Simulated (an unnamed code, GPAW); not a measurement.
# Ballistic transport through ethane-1,2-diamine between two Cu chains, from relaxation to T(E), part 2 of 3

Wanted: T(E) of ethane-1,2-diamine between two Cu chains at a relaxed geometry in two programs, beside the unrelaxed structure.

GPAW 26.7.0 and the unnamed code; unnamed-code plane waves; relaxation of the junction with the lead ends held (the session's first sound run).

So far. Step 2 (Relaxing the atoms): The relaxation lowered the energy of the cell by 0.794 eV.

### Step 3. Plane waves, PBE

Plane waves give the reference curve, free of the bias of atom-centred orbitals.

This step: unnamed-code plane waves; Landauer transmission by layers, zero bias (unnamed code).

The input, input.yaml:

```yaml
crystal:
  lattice:
    - [9.0476031234, 0.0, 0.0]
    - [0.0, 9.0, 0.0]
    - [0.0, 0.0, 32.5539938914]
  atoms:
    - { symbol: Cu, position: [0.5, 0.5, 0.0353259266] }
    - { symbol: Cu, position: [0.5, 0.5, 0.1059777799] }
    - { symbol: Cu, position: [0.5, 0.5, 0.1766296332] }
    - { symbol: Cu, position: [0.5, 0.5, 0.2472814865] }
    - { symbol: Cu, position: [0.6018325632, 0.497625042, 0.3152597554] }
    - { symbol: Cu, position: [0.5217234801, 0.4911909512, 0.3827590992] }
    - { symbol: "N", position: [0.4472222212, 0.4793115179, 0.4423973238] }
    - { symbol: H, position: [0.3643157326, 0.5570161445, 0.4432916581] }
    - { symbol: H, position: [0.395299045, 0.3780269645, 0.4433025936] }
    - { symbol: H, position: [0.597319174, 0.60518968, 0.4772035175] }
    - { symbol: H, position: [0.6308517647, 0.4118865899, 0.4771806118] }
    - { symbol: C, position: [0.5432095612, 0.496113487, 0.4793280971] }
    - { symbol: C, position: [0.4605622956, 0.4815447613, 0.5206094028] }
    - { symbol: H, position: [0.3728865225, 0.5657298099, 0.5227491075] }
    - { symbol: H, position: [0.4064923893, 0.3724498995, 0.5227274541] }
    - { symbol: H, position: [0.6395112565, 0.4207987876, 0.5566378657] }
    - { symbol: H, position: [0.6082616493, 0.5997077921, 0.5566925428] }
    - { symbol: "N", position: [0.5564616257, 0.498341842, 0.5575568659] }
    - { symbol: Cu, position: [0.4816407657, 0.4846813582, 0.6171398091] }
    - { symbol: Cu, position: [0.4043603748, 0.4655260731, 0.6846922797] }
    - { symbol: Cu, position: [0.5, 0.5, 0.7527185135] }
    - { symbol: Cu, position: [0.5, 0.5, 0.8233703668] }
    - { symbol: Cu, position: [0.5, 0.5, 0.8940222201] }
    - { symbol: Cu, position: [0.5, 0.5, 0.9646740734] }
kpoints:
  mp_grid: { grid: [1, 1, 3] }
hamiltonian:
  xc: pbe
scf:
  occupations: { method: fermi_dirac, width: 0.1 }
output:
  transmission:
    leads: [[0, 1]]
    e_range: [-2, 2]
    de: 0.025
    kmesh: [1, 1]
    reduced_basis: true
  write_potential: true
  write_density: true
  volumetric_format: npy
```

Launch:

```sh
$ dft run input.yaml --threads 4 --pin off --max-ram 8192MiB --backend cpu --events-out ev --progress --plain --runs-dir out
```

Numbers of over 12 decimals in the logs are rounded to 6 here.

Log:

```text
[...]
Crystal: 24 atoms, lattice volume = 2650.821 Å³
Basis set: ecut = 420 eV, 51741 PW (Γ)
Bands: 153, of which v1, the nominal top of the filled ones, is band 127 counted from 1 (126 counted from 0)
Symmetry: 1 space group operations
[...]
k-points: 2 of 3 (time reversal used)
[...]
SCF iter   1: F=—  HF=-80878.600556 eV  |F-HF|=—  |Δ(HF+E_count)|=         —  Δρ=3.19e-3  dr2=2.07e0  ethr=1.77e-3  ⟨swp⟩=8.0  Hψ=1359  notcnv=0  defer=2
[...]
SCF iter  15: F=-80878.215342 eV  HF=-80878.215342 eV  |F-HF|=6.40e-8  |Δ(HF+E_count)|=   3.67e-8  Δρ=1.25e-6  dr2=4.61e-8  ethr=3.94e-11  ⟨swp⟩=19.5  Hψ=1231  notcnv=0
SCF 1 converged in 15 iterations: F = -80878.215342 eV  dr2 = 4.61e-8
[...]
transmission: 41 of 246 steps passed
transmission: 82 of 246 steps passed
[...]
transmission: 246 of 246 steps passed
WARN: The output density's exchange-correlation potential varies sharply where the density is thin. Do not read a vacuum level from v_tot or v_xc, or from such a field of the output density. On a cell that repeats whose density bears no net charge and no dipole along the vacuum's axis use v_es (v_loc + v_h of the components); under efield.dipole_correction with no amplitude use v_es + v_field, which holds any externa [...]
SCF converged after 15 iterations
Free energy (F): -80878.215342 eV
[...]
Internal energy: -80877.827265 eV  (E = F + TS)
E sigma→0 (E₀):  -80878.021303 eV
Entropy (-TS):   -0.388077 eV (-16.170 meV/atom)
Fermi energy:    -2.958020 eV
[...]
--- Band table (eV) ---
  k-point 0: bands = [... 123 lower, -3.3386, -3.2364, -3.2145, -3.1995, -2.8683, -2.2272, -1.6496, -1.1744, ... 22 higher]
  k-point 1: bands = [... 123 lower, -3.3366, -3.2360, -3.2149, -3.1995, -2.8835, -2.2092, -1.6032, -1.3881, ... 22 higher]
--- Transmission ---
  basis      : 717 plane waves across, 41 finite elements along
  points     : 1, standing for a mesh of 1 x 1
  filling    : by the input's occupations and mesh, since the crystals that have channels conduct as metals do. If one of these is a semiconductor, that mesh has misplaced its level
  energies   : 161 from -2.000000 to 2.000000 eV about the Fermi level, 0.025000 eV apart; the leads are filled to 0.000000 eV, and channels, transmission and decay are at 0.000000 eV
  crystal 0  : Cu1, at the sites [0, 1], period 2.3000 Å, over 18.40 Å; its Hamiltonian steps by up to 28.8 meV: too much for a lead, lay more layers or, if its atoms are ordered, name the step of that order
    offset         : up to 0.0000 Å between an atom of the period and one for which it stands
    filled         : 150.4 meV over the level at which it is neutral
    channels       : 1.000000e0 a spin
    conductance    : 9.5290e13 S/m² at 300 K; may be off by some 0.0 % by where its bands' edges are placed, 39.7 % from the distance to neutral
  junction   : crystal 0 to crystal 0, 0.70 to 30.95 Å
    transmission   : 3.050732e-3 a spin
    error estimate : 5.599586e-8 a spin from the reduction of the transverse basis, at the most 1.323283e-4 at -1.500000 eV
    conductance    : 2.9030e11 S/m² at 300 K (2.9031e11 on every other energy)
    error estimate : 0.0 % from the energy spacing and 0.0 % from band edges of the leads and from resonances (wavevectors taken as independent; lower de), 0.0 % from the reduction of the transverse basis, 0.2 % from the steps of its leads' Hamiltonians or their offsets (lay more layers), 0.1 % from the distance to neutral
    resistance     : 3.4342e0 Ω µm² beyond half of each lead's own
```

It took 2.6 min on 4 threads of Arm Neoverse V1, shared host; peak memory 3.6 GiB.

In the SCF lines HF is the Harris–Foulkes energy and dr2 the Hartree energy of the density residual, in eV; the loop may stop once dr2 is under the threshold and the program's other checks hold. Hψ counts applications of the Hamiltonian.

This step gave:

- free energy: -80878.2153 eV
- lead level: 0 eV from the Fermi level
- transmission at the Fermi level (one spin): 0.003051
- open channels of the lead at the Fermi level (one spin): 1
- step of the potential along the lead: 28.8 meV
- offset of the lead: 0 Å
- filling of the lead less its bulk value, in size: 150.4 meV
- conductance: 0.003051 G₀

One spin. The transmission, zone mean by energy, zero at the Fermi level:

| energy (eV) | transmission, zone mean |
| --- | --- |
| -2.000 | 0.0624 |
| -1.900 | 0.0333 |
| -1.800 | 0.0346 |
| -1.700 | 0.0609 |
| -1.600 | 0.0492 |
| -1.500 | 0.0579 |
| -1.400 | 0.0175 |
| -1.300 | 0.0290 |
| -1.200 | 0.0210 |
| -1.100 | 0.0282 |
| -1.000 | 0.0490 |
| -0.900 | 0.0224 |
| -0.800 | 0.00689 |
| -0.700 | 0.0105 |
| -0.600 | 0.00577 |
| -0.500 | 0.00436 |
| -0.400 | 0.00360 |
| -0.300 | 0.00316 |
| -0.200 | 0.00308 |
| -0.100 | 0.00306 |
| 0.000 | 0.00305 |
| 0.100 | 0.00305 |
| 0.200 | 0.00306 |
| 0.300 | 0.00309 |
| 0.400 | 0.00312 |
| 0.500 | 0.00313 |
| 0.600 | 0.00310 |
| 0.700 | 0.00295 |
| 0.800 | 0.00260 |
| 0.900 | 0.00194 |
| 1.000 | 8.8e-4 |
| 1.100 | 5.4e-7 |
| 1.200 | 0.00357 |
| 1.300 | 0.0376 |
| 1.400 | 0.243 |
| 1.500 | 0.793 |
| 1.600 | 0.997 |
| 1.625 | 1.000 |
| 1.700 | 1.000 |
| 1.800 | 0.975 |
| 1.900 | 0.801 |
| 2.000 | 0.504 |

One spin. The open channels, zone mean by energy, zero at the Fermi level:

| energy (eV) | open channels, zone mean |
| --- | --- |
| -2.000 | 1 |
| -1.900 | 1 |
| -1.800 | 3 |
| -1.700 | 3 |
| -1.600 | 3 |
| -1.500 | 3 |
| -1.400 | 3 |
| -1.300 | 3 |
| -1.200 | 3 |
| -1.100 | 4 |
| -1.000 | 4 |
| -0.900 | 6 |
| -0.800 | 6 |
| -0.700 | 6 |
| -0.600 | 6 |
| -0.500 | 4 |
| -0.400 | 4 |
| -0.300 | 4 |
| -0.200 | 3 |
| -0.100 | 1 |
| 0.000 | 1 |
| 0.100 | 1 |
| 0.200 | 1 |
| 0.300 | 1 |
| 0.400 | 1 |
| 0.500 | 1 |
| 0.600 | 1 |
| 0.700 | 1 |
| 0.800 | 1 |
| 0.900 | 1 |
| 1.000 | 1 |
| 1.100 | 1 |
| 1.200 | 1 |
| 1.300 | 1 |
| 1.400 | 1 |
| 1.500 | 1 |
| 1.600 | 1 |
| 1.700 | 1 |
| 1.800 | 1 |
| 1.900 | 1 |
| 2.000 | 1 |

Crystal 0, spin -, k parallel (0, 0); distinct values, listed up to 1.5 1/Å. The Im kz of the slowest decaying states by energy, zero at the Fermi level:

| energy (eV) | decay 1 (Å⁻¹) | decay 2 (Å⁻¹) | decay 3 (Å⁻¹) | decay 4 (Å⁻¹) |
| --- | --- | --- | --- | --- |
| -2.000 | 0.328 | 0.329 | 0.663 | 1.10 |
| -1.800 | 0.585 | 1.03 | 1.03 | 1.29 |
| -1.600 | 0.489 | 0.933 | 0.935 | 1.28 |
| -1.400 | 0.363 | 0.809 | 0.811 | 1.26 |
| -1.200 | 0.145 | 0.630 | 0.631 | 1.24 |
| -1.000 | 0.261 | 0.262 | 1.22 | 1.22 |
| -0.800 | 1.20 | 1.21 | 1.21 | 1.33 |
| -0.600 | 1.19 | 1.19 | 1.19 | 1.31 |
| -0.400 | 0.587 | 0.587 | 1.17 | 1.17 |
| -0.200 | 0.148 | 0.79 | 0.790 | 1.14 |
| 0.000 | 0.221 | 0.222 | 0.335 | 0.926 |
| 0.200 | 0.302 | 0.302 | 0.447 | 1.03 |
| 0.400 | 0.352 | 0.352 | 0.532 | 1.07 |
| 0.600 | 0.385 | 0.385 | 0.601 | 1.04 |
| 0.800 | 0.405 | 0.406 | 0.660 | 1.02 |
| 1.000 | 0.416 | 0.417 | 0.710 | 0.988 |
| 1.200 | 0.419 | 0.419 | 0.755 | 0.960 |
| 1.400 | 0.414 | 0.415 | 0.795 | 0.931 |
| 1.600 | 0.403 | 0.403 | 0.831 | 0.901 |
| 1.800 | 0.384 | 0.384 | 0.863 | 0.870 |
| 2.000 | 0.358 | 0.359 | 0.838 | 0.893 |

Crystal 0, spin -, k parallel (0, 0). The Re kz of states that move upwards by energy, zero at the Fermi level:

| energy (eV) | channel 1 (Å⁻¹) | channel 2 (Å⁻¹) | channel 3 (Å⁻¹) | channel 4 (Å⁻¹) | channel 5 (Å⁻¹) | channel 6 (Å⁻¹) |
| --- | --- | --- | --- | --- | --- | --- |
| -2.000 | 0.573 | - | - | - | - | - |
| -1.800 | -1.24 | -1.24 | 0.618 | - | - | - |
| -1.600 | -0.985 | -0.984 | 0.663 | - | - | - |
| -1.400 | -0.835 | -0.834 | 0.709 | - | - | - |
| -1.200 | -0.711 | -0.710 | 0.759 | - | - | - |
| -1.000 | -0.599 | -0.599 | 0.305 | 0.815 | - | - |
| -0.800 | -0.492 | -0.491 | 0.453 | 0.633 | 0.633 | 0.883 |
| -0.600 | -0.383 | -0.382 | 0.559 | 0.973 | 1.25 | 1.25 |
| -0.400 | -0.261 | -0.260 | 0.640 | 1.10 | - | - |
| -0.200 | -0.0599 | -0.0573 | 0.703 | - | - | - |
| 0.000 | 0.753 | - | - | - | - | - |
| 0.200 | 0.796 | - | - | - | - | - |
| 0.400 | 0.833 | - | - | - | - | - |
| 0.600 | 0.867 | - | - | - | - | - |
| 0.800 | 0.898 | - | - | - | - | - |
| 1.000 | 0.928 | - | - | - | - | - |
| 1.200 | 0.956 | - | - | - | - | - |
| 1.400 | 0.983 | - | - | - | - | - |
| 1.600 | 1.01 | - | - | - | - | - |
| 1.800 | 1.03 | - | - | - | - | - |
| 2.000 | 1.06 | - | - | - | - | - |

The electrostatic potential energy of an electron (with the applied field's), less the Fermi level, planar mean oscillates, so the rows of the table below give means over windows of 2.17 Å about each position, cut where the curve ends. Its first 14 maxima inside the range that stand out by 2 % of the span (Å: eV): 2.3: 4.86, 4.6: 4.78, 6.8: 4.69, 9.1: 4.28, 11.3: 3.92, 13.5: 2.81, 15.0: 1.53, 16.2: 1.70, 17.5: 1.53, 19.1: 2.81, 21.3: 3.93, 23.4: 4.29, 25.8: 4.69, 27.9: 4.78. Its first 14 minima: 1.2: 3.58, 3.5: 3.55, 5.8: 3.48, 8.1: 3.25, 10.3: 2.92, 12.6: 2.14, 14.5: 0.832, 15.6: 0.580, 16.9: 0.578, 18.1: 0.834, 20.0: 2.14, 22.3: 2.93, 24.5: 3.25, 26.8: 3.48.

The electrostatic potential energy of an electron (with the applied field's), less the Fermi level, planar mean by z; means over each step:

| z (Å) | electrostatic potential energy of an electron (with the applied field's), less the Fermi level, planar mean (eV) |
| --- | --- |
| 1.08 | 4.21 |
| 3.25 | 4.19 |
| 5.42 | 4.12 |
| 7.59 | 3.97 |
| 9.77 | 3.60 |
| 11.93 | 3.03 |
| 14.11 | 1.88 |
| 16.27 | 1.07 |
| 18.45 | 1.88 |
| 20.62 | 3.03 |
| 22.79 | 3.61 |
| 24.95 | 3.97 |
| 27.12 | 4.12 |
| 29.30 | 4.19 |
| 31.46 | 4.17 |

The valence density, planar mean oscillates, so the rows of the table below give means over windows of 2.31 Å about each position, cut where the curve ends. Its first 14 maxima inside the range that stand out by 2 % of the span (Å: e/Å³): 1.2: 0.329, 3.5: 0.328, 5.8: 0.325, 8.1: 0.322, 10.3: 0.330, 12.4: 0.329, 14.5: 0.0843, 15.5: 0.0694, 17.1: 0.0693, 18.1: 0.0844, 20.1: 0.329, 22.3: 0.330, 24.5: 0.322, 26.8: 0.325. Its first 14 minima: 2.3: 0.0130, 4.6: 0.0128, 6.9: 0.0135, 9.1: 0.0134, 11.4: 0.0160, 13.5: 0.0167, 15.0: 0.0526, 16.2: 0.0402, 17.5: 0.0525, 19.1: 0.0167, 21.1: 0.0160, 23.4: 0.0133, 25.6: 0.0135, 27.9: 0.0128.

Valence density, planar mean against z; means over each step:

| z (Å) | valence density, planar mean (e/Å³) |
| --- | --- |
| 1.16 | 0.101 |
| 3.46 | 0.101 |
| 5.77 | 0.101 |
| 8.08 | 0.101 |
| 10.39 | 0.102 |
| 12.70 | 0.104 |
| 15.01 | 0.0623 |
| 17.32 | 0.0617 |
| 19.63 | 0.106 |
| 21.94 | 0.103 |
| 24.25 | 0.102 |
| 26.56 | 0.101 |
| 28.87 | 0.101 |
| 31.18 | 0.101 |

T at the Fermi level is 0.00305; the potential still steps by 28.8 meV from one lead period to the next, more than the program accepts for a lead, so the cell is too short for a firm reference, and the program's own error estimates apply.

### Step 4. Double-zeta polarised basis

The script solves lead and junction separately, takes H and S in the orbital basis, and joins semi-infinite leads through their self-energies; the dzp basis is the working standard.

This step: GPAW LCAO, PAW setups; Landauer transmission from Green's functions with principal layers (ASE), zero bias (GPAW 26.7.0).

The input, run.py:

```python
import json
import numpy as np
from ase import Atoms
from ase.transport.calculators import TransportCalculator
from gpaw import GPAW, FermiDirac
from gpaw.lcao.tools import get_lcao_hamiltonian
from scipy.linalg import eigh

# The junction with lead layers at both ends, along the third cell vector
device = Atoms(
    ['Cu', 'Cu', 'Cu', 'Cu', 'Cu', 'Cu', 'N', 'H', 'H', 'H', 'H', 'C', 'C', 'H', 'H', 'H', 'H', 'N', 'Cu', 'Cu', 'Cu', 'Cu', 'Cu', 'Cu'],
    positions=[
        [4.52380, 4.50000, 1.15000],
        [4.52380, 4.50000, 3.45000],
        [4.52380, 4.50000, 5.75000],
        [4.52380, 4.50000, 8.05000],
        [5.44514, 4.47863, 10.26296],
        [4.72035, 4.42072, 12.46034],
        [4.04629, 4.31380, 14.40180],
        [3.29618, 5.01315, 14.43091],
        [3.57651, 3.40224, 14.43127],
        [5.40431, 5.44671, 15.53488],
        [5.70770, 3.70698, 15.53413],
        [4.91474, 4.46502, 15.60404],
        [4.16698, 4.33390, 16.94792],
        [3.37373, 5.09157, 17.01757],
        [3.67778, 3.35205, 17.01687],
        [5.78604, 3.78719, 18.12079],
        [5.50331, 5.39737, 18.12257],
        [5.03464, 4.48508, 18.15070],
        [4.35769, 4.36213, 20.09037],
        [3.65849, 4.18973, 22.28947],
        [4.52380, 4.50000, 24.50399],
        [4.52380, 4.50000, 26.80399],
        [4.52380, 4.50000, 29.10399],
        [4.52380, 4.50000, 31.40399]],
    cell=[[9.0476, 0.0, 0.0], [0.0, 9.0, 0.0], [0.0, 0.0, 32.55399]],
    pbc=True)

# One principal layer of the lead: the first 3 atoms of the device
lead = Atoms(
    ['Cu', 'Cu', 'Cu'],
    positions=[
        [4.52380, 4.50000, 1.15000],
        [4.52380, 4.50000, 3.45000],
        [4.52380, 4.50000, 5.75000]],
    cell=[[9.0476, 0.0, 0.0], [0.0, 9.0, 0.0], [0.0, 0.0, 6.9]],
    pbc=True)

settings = dict(mode='lcao', basis='dzp', xc='PBE', h=0.18,
                occupations=FermiDirac(0.1), maxiter=250,
                mixer=dict(beta=0.1, nmaxold=8, weight=100.0),
                convergence=dict(density=0.0001))
energies = np.arange(-2, 2 + 1e-9, 0.025)
eta = 0.0001
n1, n2 = 1, 1
# k and -k transmit alike, so half of the mesh across the current serves
mesh = [(i, j) for i in range(n1) for j in range(n2) if (i, j) <= (-i % n1, -j % n2)]
weights = np.array([1 if (i, j) == (-i % n1, -j % n2) else 2 for i, j in mesh]) / (n1 * n2)

# [... helper functions left out ...]
fermi_lead = ground_state(lead, (1, 1, 16), 'lead.txt')
fermi_device = ground_state(device, (1, 1, 3), 'device.txt')
# [... loop over the mesh left out, but for ...]
        # Shift the lead onto the potential of the device's first layer
        shift = ((H[:, 0, 0] - H0[:, 0, 0]) / S0[0, 0]).real.mean()
# [...]
kT = 8.617333e-5 * 300
bias = [0.1, 0.2, 0.5, 1.0, 1.5, 2.0]
# [... integrals and printing left out ...]
```

Launch:

```sh
$ OMP_NUM_THREADS=1 OPENBLAS_NUM_THREADS=1 python run.py
```

Log:

```text
basis functions: device 272, principal layer 45
Fermi level: lead -3.6865 eV, device -2.7535 eV; lead shifted by -0.0065 eV
largest coupling past the next layer 4.59e-05 eV, largest misfit of the first layer 0.054 eV
  E-E_F (eV)   T (one spin)  [channel counts left out]
    -2.000    4.1054e-02
    -1.975    4.1829e-02
    -1.950    4.1683e-02
    -1.925    3.9687e-02
    -1.900    3.4053e-02
    -1.875    2.1676e-02
    -1.850    2.5584e-03
    -1.825    3.2162e-02
    -1.800    4.3691e-02
    -1.775    3.2638e-02
    -1.750    1.3702e-01
    -1.725    1.0519e-01
    -1.700    1.1894e-01
    -1.675    1.1484e-01
    -1.650    9.4124e-02
    -1.625    6.4460e-02
[...]
1.825    2.4961e-01
     1.850    2.6335e-01
     1.875    2.7711e-01
     1.900    2.9076e-01
     1.925    3.0420e-01
     1.950    3.1729e-01
     1.975    3.2991e-01
     2.000    3.4195e-01
conductance at 300 K: 0.004473 G0 a cell; thermopower -11.08 uV/K
current from the zero-bias T(E) at 0.1 V: 0.034687 uA
current from the zero-bias T(E) at 0.2 V: 0.069666 uA
current from the zero-bias T(E) at 0.5 V: 0.18441 uA
current from the zero-bias T(E) at 1.0 V: 0.41598 uA
current from the zero-bias T(E) at 1.5 V: 0.74211 uA
current from the zero-bias T(E) at 2.0 V: 1.6245 uA
```

This step gave:

```
conductance                                    : 0.004473 G₀
largest coupling past the next principal layer : 4.59e-5 eV
largest misfit of the first principal layer    : 0.05420 eV
shift that aligns the lead                     : -0.006467 eV
basis functions of the junction                : 272
basis functions of a principal layer           : 45
transmission at the Fermi level (one spin)     : 0.004467
```

One spin. The transmission, zone mean by energy, zero at the Fermi level:

| energy (eV) | transmission, zone mean |
| --- | --- |
| -2.000 | 0.0411 |
| -1.800 | 0.0437 |
| -1.750 | 0.137 |
| -1.600 | 0.0380 |
| -1.400 | 0.0266 |
| -1.350 | 0.0593 |
| -1.200 | 0.0266 |
| -1.000 | 0.0310 |
| -0.800 | 0.00641 |
| -0.600 | 0.00380 |
| -0.400 | 0.00401 |
| -0.200 | 0.00450 |
| 0.000 | 0.00447 |
| 0.200 | 0.00602 |
| 0.400 | 0.00827 |
| 0.600 | 0.0118 |
| 0.800 | 0.0175 |
| 1.000 | 0.0275 |
| 1.200 | 0.0456 |
| 1.400 | 0.0794 |
| 1.600 | 0.141 |
| 1.800 | 0.236 |
| 2.000 | 0.342 |

Not self-consistent under bias; the bias window is split evenly. The current through one cell, from the zero-bias transmission by bias:

| bias (V) | current through one cell, from the zero-bias transmission (μA) |
| --- | --- |
| 0.100 | 0.0347 |
| 0.200 | 0.0697 |
| 0.500 | 0.184 |
| 1.000 | 0.416 |
| 1.500 | 0.742 |
| 2.000 | 1.62 |

Table of transmission of the three most open eigenchannels by energy, zero at the Fermi level:

| energy (eV) | channel 1 | channel 2 | channel 3 |
| --- | --- | --- | --- |
| -2.000 | 0.0411 | 0 | 0 |
| -1.800 | 0.0437 | 0 | 0 |
| -1.600 | 0.0375 | 5.2e-4 | 3.9e-6 |
| -1.400 | 0.0262 | 3.1e-4 | 1.3e-6 |
| -1.200 | 0.0265 | 1.3e-4 | 4.0e-5 |
| -1.000 | 0.0307 | 1.8e-4 | 5.2e-5 |
| -0.800 | 0.00555 | 4.9e-4 | 2.9e-4 |
| -0.600 | 0.00373 | 5.0e-5 | 1.4e-5 |
| -0.400 | 0.00400 | 2.5e-6 | 1.3e-6 |
| -0.200 | 0.00449 | 1.9e-7 | 4.9e-9 |
| 0.000 | 0.00447 | 0 | 0 |
| 0.200 | 0.00602 | 0 | 0 |
| 0.400 | 0.00827 | 0 | 0 |
| 0.600 | 0.0118 | 0 | 0 |
| 0.800 | 0.0175 | 0 | 0 |
| 1.000 | 0.0275 | 0 | 0 |
| 1.200 | 0.0456 | 0 | 0 |
| 1.400 | 0.0794 | 0 | 0 |
| 1.600 | 0.141 | 0 | 0 |
| 1.800 | 0.236 | 0 | 0 |
| 2.000 | 0.342 | 0 | 0 |

At the Fermi level T is 0.00447 against 0.00305 in plane waves. Couplings past the next layer reach 4.6e-5 eV, small enough to drop; the matrix elements of the cell's first layer differ from the bulk lead's by up to 0.054 eV. That layer keeps its own values in the calculation, and only beyond it is the lead taken as perfect. The Fermi levels of lead and junction count from different zeros of potential, one for each periodic cell; with both set to zero, the small remaining shift is what aligns them. By hand: G = 0.004473 × 77.48 μS = 0.347 μS, a resistance of 2885 kΩ; at 0.1 V a linear junction would pass 0.0347 μA, and the integral over the bias window gives 0.0347 μA.

### Step 5. Single-zeta polarised basis

One radial function a shell plus polarisation makes the matrices smaller; the question is what that costs.

run.py, as its differences from that of step 4:

```diff
@@ -49,3 +49,3 @@
 
-settings = dict(mode='lcao', basis='dzp', xc='PBE', h=0.18,
+settings = dict(mode='lcao', basis='szp(dzp)', xc='PBE', h=0.18,
                 occupations=FermiDirac(0.1), maxiter=250,
```

Log:

```text
basis functions: device 176, principal layer 27
Fermi level: lead -3.7238 eV, device -2.7267 eV; lead shifted by -0.0011 eV
largest coupling past the next layer 4.61e-05 eV, largest misfit of the first layer 0.050 eV
  E-E_F (eV)   T (one spin)  [channel counts left out]
    -2.000    1.7533e-02
    -1.975    1.7737e-02
    -1.950    1.7826e-02
[...]
1.975    4.3888e-01
     2.000    4.5325e-01
conductance at 300 K: 0.0052136 G0 a cell; thermopower -19.29 uV/K
current from the zero-bias T(E) at 0.1 V: 0.040487 uA
current from the zero-bias T(E) at 0.2 V: 0.081789 uA
current from the zero-bias T(E) at 0.5 V: 0.22024 uA
current from the zero-bias T(E) at 1.0 V: 0.52787 uA
current from the zero-bias T(E) at 1.5 V: 1.1465 uA
current from the zero-bias T(E) at 2.0 V: 3.063 uA
```

This step gave:

```yaml
conductance: 0.005214 G₀
largest_coupling_past_the_next_principal_layer: 4.61e-5 eV
largest_misfit_of_the_first_principal_layer: 0.04988 eV
shift_that_aligns_the_lead: -0.001092 eV
basis_functions_of_the_junction: 176
basis_functions_of_a_principal_layer: 27
transmission_at_the_fermi_level_one_spin: 0.005195
```

The conductance, 0.00521 G₀, lies 17 % above that of the dzp run.

(Part 2 of 3 ends here.)

[Logs are printed without paths, hosts, clocks, repeated set-up lines and the standing remarks that a program may print on its own settings, such as how far it seeks lower states.]

[Hosts, paths, dates, database ids (printed as entryN), source tags and the programs' standing remarks are cut or masked in the printed files.]
